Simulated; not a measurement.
**LiAlO$_{2}$ (R-3m): G0W0 and the choice of datasets**

```xyz
4
Lattice="1.3510 0.7800 4.5677 -1.3510 0.7800 4.5677 0.0000 -1.5600 4.5677" Properties=species:S:1:pos:R:3 pbc="T T T"
Al    0.0000    0.0000    0.0000
Li    0.0000    0.0000    6.8515
O     0.0000    0.0000    3.4258
O     0.0000    0.0000   10.2773
```

Held fixed:

```yaml
orbitals: r²SCAN
k_mesh: 4×4×4
empty_bands: 186
response_cutoff: 200 eV
frequencies: contour deformation
q_→_0_term: analytic weight of Carrier, Rohra and Görling
band_sums: cut at the band count
```

The gap is read direct at Γ, linearised, between the Kohn-Sham band edges among the points solved. The direct gap is read between the top filled and lowest empty Kohn-Sham band at Γ.

Question: Taking all-electron, 4620 eV as the reference, which of the others (hard PAW, 700 eV; hand-made PAW, accurate, 1050 eV; hand-made PAW, 1050 eV; JTH PAW, 700 eV; soft PAW (1st gen.), 500 eV; norm-conserving, 1290 eV) gives the gap farthest from it?

Answer: Farthest from all-electron, 4620 eV in the G0W0 gap: norm-conserving, 1290 eV (-0.29 eV). The nearest differs by 0.002 eV.

| datasets, wave cutoff | KS gap (eV) | G0W0 gap (eV) | direct at Γ (eV) |
| --- | --- | --- | --- |
| all-electron, 4620 eV | 7.66 | 10.09 | 10.09 |
| hard PAW, 700 eV | 7.67 | 10.10 | 10.10 |
| hand-made PAW, accurate, 1050 eV | 7.66 | 10.11 | 10.11 |
| hand-made PAW, 1050 eV | 7.67 | 10.12 | 10.12 |
| JTH PAW, 700 eV | 7.63 | 10.07 | 10.07 |
| soft PAW (1st gen.), 500 eV | 7.65 | 10.14 | 10.14 |
| norm-conserving, 1290 eV | 7.41 | 9.80 | 9.80 |

The cell is a model at fixed atoms and needn't be the relaxed known crystal. The PAW or pseudopotential files were made with PBE. Soft PAW datasets can miss an all-electron G0W0 gap by more than 5 %. With norm-conserving pseudopotentials the core–valence exchange is only approximate, which can shift gaps by tenths of an eV and RPA lattice constants by most of a per cent. The mesh is coarse, so these are values at the stated settings, not converged ones. Band sums or response are cut, so the gap isn't at its basis limit. The gap is read on the mesh, and the crystal's band edges can lie off it. With r²SCAN or HSE06 the Kohn-Sham levels are generalised ones.
